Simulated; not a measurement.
Start of a relaxation of MgCd3S4:

```xyz
8
Lattice="4.0177 -5.6818 0.0000 4.0177 5.6818 0.0000 0.0000 0.0000 4.0177" Properties=species:S:1:pos:R:3 pbc="T T T"
Mg    4.0177    0.0000    0.0000
Cd    0.0000    0.0000    0.0000
Cd    2.0088    2.8409    2.0088
Cd    2.0088   -2.8409    2.0088
S     4.0177   -2.8409    0.0000
S     6.0265    0.0000    2.0088
S     2.0088    0.0000    2.0088
S     4.0177    2.8409    0.0000
```

Theory: DFT PBE, scalar-relativistic, plane waves, PAW. Cutoff 420 eV, Gaussian smearing, Γ-centred meshes. Cell and atoms relax first on a coarse mesh and then on a converged one. In between, the cell is made exact in the group found at 0.06 Å. The steps can't lower the symmetry of their start. No spin polarisation.

A guess keeps its type if space group and coordination stay and the shape of the cell changes little (axis ratios within about 15 %, angles within 6°); the volume may change.

Problem. Does it keep its structure type, or change into something else?

Solution. It keeps its type. The symmetry stays Cmmm (No. 65). The volume per atom shrinks by 12.3 %, from 22.9 to 20.1 Å³. The shortest distance goes from 2.84 Å (Cd–S and Mg–S) to 2.67 Å (Mg–S). Counting neighbours within 15 % of an atom's shortest distance, the start has Cd 6, Mg 6, S 6 and the end Cd 6, Mg 6, S 6.

The last run used a 6×6×10 mesh (in the run's order of axes) for its 8-atom cell and Gaussian smearing of 0.01 eV. Symmetry constrained the relaxation, so the result can be a saddle point. Another cell of MgCd3S4 relaxed alike, in P-43m, lies 112 meV/atom lower, so this cell isn't the stable form at this level.

Wall times with 8 atoms in the input, where recorded: PBE single point, 4.7 s; PBE cell relaxation (3 runs), 21 to 78 s each. They ran on one thread of AMD EPYC 9R45 (Zen 5). Launch command: `dft run input.yaml --threads 1 --pin off --max-ram 2560MiB --backend cpu --events-out ev --progress --plain --runs-dir out`. Each time covers all that its run computed. The hosts were shared, so the times are rough. The program was a development build.
